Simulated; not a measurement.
Level of theory: DFT PBE, scalar-relativistic, plane waves, PAW. Cutoff 420 eV, Γ-centred meshes of about 0.25 Å⁻¹ or finer for metals and 0.3 Å⁻¹ for insulators (2π included), Gaussian smearing. Collinear spin where magnetic atoms keep a moment.

All energies are static (0 K, no zero-point motion).

Compare these two cells of ZrSc4F2, each relaxed at this level.

1. (no moments)

```
Zr Sc F
1.0
    -1.61450    1.61450   12.59711
     1.61450   -1.61450   12.59711
     1.61450    1.61450  -12.59711
Zr Sc F
1 4 2
Cartesian
  0.0000 0.0000 0.0000
  0.0000 0.0000 20.0853
  0.0000 0.0000 14.7446
  0.0000 0.0000 5.1089
  0.0000 0.0000 10.4496
  0.0000 0.0000 16.9283
  0.0000 0.0000 8.2659
```

2. (ferromagnetic moments up to 0.6 μB)

```
Zr Sc F
1.0
    -3.84748    3.84748    2.36511
     3.84748   -3.84748    2.36511
     3.84748    3.84748   -2.36511
Zr Sc F
1 4 2
Direct
  0.00000 0.00000 0.00000
  0.40369 0.21556 0.61925
  0.59631 0.78444 0.38075
  0.78444 0.40369 0.18813
  0.21556 0.59631 0.81187
  0.25000 0.75000 0.50000
  0.75000 0.25000 0.50000
```

Question: Which form is favoured at zero pressure, and by what margin per atom?

Answer: Cell 2 is lower, by 41 meV/atom. Cell 1 has space group I4/mmm (No. 139), 18.8 Å³/atom and no gap on its mesh; cell 2 has space group I4/m (No. 87), 20.0 Å³/atom and no gap. Counting Sc or Zr atoms around F (for each partner element, those within 1.25 times its shortest distance or 1.15 times the sum of covalent radii, where it is the nearest in units of that sum or under 1.3), cell 1 has F 5 and cell 2 has F 4. Their magnetic states differ too, which can make part of the margin. The lower one is the more open, so pressure narrows the difference. Both come from trial cells of a structure search, whose lowest cell (P-3m1, 20.9 Å³/atom) lies 100 meV/atom below the lower of the two.

Another magnetic order may lie lower. Trial moments fell under 0.15 μB along the way in I4/mmm; another start might hold them. Cells relaxed within their symmetry can be saddle points. Some structure types and database cells were kept out of the candidates from the start, so a known form may be missing.

Wall times with 7 atoms in the input, where recorded: PBE single point, 1.8 min; PBE cell relaxation (3 runs), 5.8 to 10 min each. They ran on one thread of Intel Xeon at 2.7 GHz. Launch command: `dft run input.yaml --threads 1 --pin off --max-ram 2560MiB --backend cpu --events-out ev --progress --plain --runs-dir out`. This isn't a like-for-like benchmark. The hosts were shared, and the program was a development build.
